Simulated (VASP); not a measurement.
# ZrO₂: band edges against strain on one scale

ZrO₂, interface, 48 atoms in the cell. PBE, strained superlattice; PAW potentials Zr_sv, O (PBE set).

Units of each material: 4; Strain of each half: 0.01.

## Input

INCAR.step1:
```
SYSTEM = ZrO2
PREC     = Accurate       ! precision mode
ENCUT    = 600            ! plane-wave cutoff, eV
EDIFF    = 1E-7           ! SCF threshold, eV
ISMEAR   = 0              ! smearing method
SIGMA    = 0.05           ! smearing width, eV
ALGO     = Normal         ! electronic algorithm
LREAL    = .False.        ! projectors in reciprocal space
LASPH    = .True.         ! aspherical terms in the spheres
NELM     = 100            ! most SCF steps
LWAVE    = .False.        ! write WAVECAR
LCHARG   = .False.        ! write CHGCAR
IBRION   = 2              ! ionic algorithm
NSW      = 30             ! ionic steps
ISIF     = 3              ! what is computed and relaxed
EDIFFG   = -0.005         ! ionic threshold
KPAR     = 4             
```

INCAR.step2, as INCAR.step1 but for:
```
- ENCUT = 600
- EDIFF = 1E-7
- IBRION = 2
- NSW = 30
- ISIF = 3
- EDIFFG = -0.005
+ ENCUT = 500
+ EDIFF = 1E-6
+ LVHAR = .True.
```

INCAR.step4, as INCAR.step2 but for:
```
+ NCORE = 1
```

KPOINTS.step1:
```
k-points
0
Gamma
  8 8 8
```

KPOINTS.step2:
```
k-points
0
Gamma
  6 6 6
```

KPOINTS.step4:
```
k-points
0
Gamma
  6 6 1
```

POSCAR.step1:
```
ZrO2
1.0
    0.0000000000      2.5450727100      2.5450727100
    2.5450727100      0.0000000000      2.5450727100
    2.5450727100      2.5450727100      0.0000000000
Zr O
1 2
Direct
    0.0000000000      0.0000000000      0.0000000000
    0.7500000000      0.7500000000      0.7500000000
    0.2500000000      0.2500000000      0.2500000000
```

POSCAR.step2:
```
ZrO2
1.0
    5.1166426607      0.0000000000      0.0000000000
    0.0000000000      3.6180127223      0.0000000000
    0.0000000000      0.0000000000      3.5818325951
Zr O
2 4
Direct
    0.0000000000      0.0000000000      0.0000000000
    0.5000000000      0.5000000000      0.5000000000
    0.2500000000      0.5000000000      0.0000000000
    0.7500000000      0.5000000000      0.0000000000
    0.7500000000      0.0000000000      0.5000000000
    0.2500000000      0.0000000000      0.5000000000
```

POSCAR.step3:
```
ZrO2
1.0
    5.1166426607      0.0000000000      0.0000000000
    0.0000000000      3.6180127223      0.0000000000
    0.0000000000      0.0000000000      3.6541928495
Zr O
2 4
Direct
    0.0000000000      0.0000000000      0.0000000000
    0.5000000000      0.5000000000      0.5000000000
    0.2500000000      0.5000000000      0.0000000000
    0.7500000000      0.5000000000      0.0000000000
    0.7500000000      0.0000000000      0.5000000000
    0.2500000000      0.0000000000      0.5000000000
```

POSCAR.step4:
```
ZrO2
1.0
    5.1166426607      0.0000000000      0.0000000000
    0.0000000000      3.6180127223      0.0000000000
    0.0000000000      0.0000000000     28.9441017784
Zr O
16 32
Direct
    0.0000000000      0.0000000000      0.0000000000
    0.5000000000      0.5000000000      0.0618750000
    0.0000000000      0.0000000000      0.1237500000
    0.5000000000      0.5000000000      0.1856250000
    0.0000000000      0.0000000000      0.2475000000
    0.5000000000      0.5000000000      0.3093750000
    0.0000000000      0.0000000000      0.3712500000
    0.5000000000      0.5000000000      0.4331250000
    0.0000000000      0.0000000000      0.4950000000
    0.5000000000      0.5000000000      0.5581250000
    0.0000000000      0.0000000000      0.6212500000
    0.5000000000      0.5000000000      0.6843750000
    0.0000000000      0.0000000000      0.7475000000
    0.5000000000      0.5000000000      0.8106250000
    0.0000000000      0.0000000000      0.8737500000
    0.5000000000      0.5000000000      0.9368750000
    0.2500000000      0.5000000000      0.0000000000
    0.7500000000      0.5000000000      0.0000000000
    0.7500000000      0.0000000000      0.0618750000
    0.2500000000      0.0000000000      0.0618750000
    0.2500000000      0.5000000000      0.1237500000
    0.7500000000      0.5000000000      0.1237500000
    0.7500000000      0.0000000000      0.1856250000
    0.2500000000      0.0000000000      0.1856250000
    0.2500000000      0.5000000000      0.2475000000
    0.7500000000      0.5000000000      0.2475000000
    0.7500000000      0.0000000000      0.3093750000
    0.2500000000      0.0000000000      0.3093750000
    0.2500000000      0.5000000000      0.3712500000
    0.7500000000      0.5000000000      0.3712500000
    0.7500000000      0.0000000000      0.4331250000
    0.2500000000      0.0000000000      0.4331250000
    0.2500000000      0.5000000000      0.4950000000
    0.7500000000      0.5000000000      0.4950000000
    0.7500000000      0.0000000000      0.5581250000
    0.2500000000      0.0000000000      0.5581250000
    0.2500000000      0.5000000000      0.6212500000
    0.7500000000      0.5000000000      0.6212500000
    0.7500000000      0.0000000000      0.6843750000
    0.2500000000      0.0000000000      0.6843750000
    0.2500000000      0.5000000000      0.7475000000
    0.7500000000      0.5000000000      0.7475000000
    0.7500000000      0.0000000000      0.8106250000
    0.2500000000      0.0000000000      0.8106250000
    0.2500000000      0.5000000000      0.8737500000
    0.7500000000      0.5000000000      0.8737500000
    0.7500000000      0.0000000000      0.9368750000
    0.2500000000      0.0000000000      0.9368750000
```

Commands (each step's output is kept before the next begins):
```
cat potpaw_PBE.64/Zr_sv/POTCAR potpaw_PBE.64/O/POTCAR > POTCAR
cp INCAR.step1 INCAR
cp KPOINTS.step1 KPOINTS
cp POSCAR.step1 POSCAR
mpirun -np 4 vasp_std > vasp.out
rm WAVECAR CHG
cp INCAR.step2 INCAR
cp KPOINTS.step2 KPOINTS
cp POSCAR.step2 POSCAR
mpirun -np 4 vasp_std > vasp.out
rm WAVECAR CHG
cp POSCAR.step3 POSCAR
mpirun -np 4 vasp_std > vasp.out
rm WAVECAR CHG
cp INCAR.step4 INCAR
cp KPOINTS.step4 KPOINTS
cp POSCAR.step4 POSCAR
mpirun -np 4 vasp_std > vasp.out
```

## Result

- Valence top per relative strain along the stack (eV): 3.52
- Conduction bottom per relative strain (eV): 0.00
- Valence top by core potentials (eV): 3.52

Limits: the edges are the highest filled and the lowest empty level on the mesh run, without spin-orbit coupling; the atoms keep their relative places in the strained layers; where strain splits an edge, another branch can lead in the pressed half than in the stretched one.

VASP 6.6.1 took 731 s on 4 cores (AMD EPYC 9R45 (Zen 5)), a shared host.
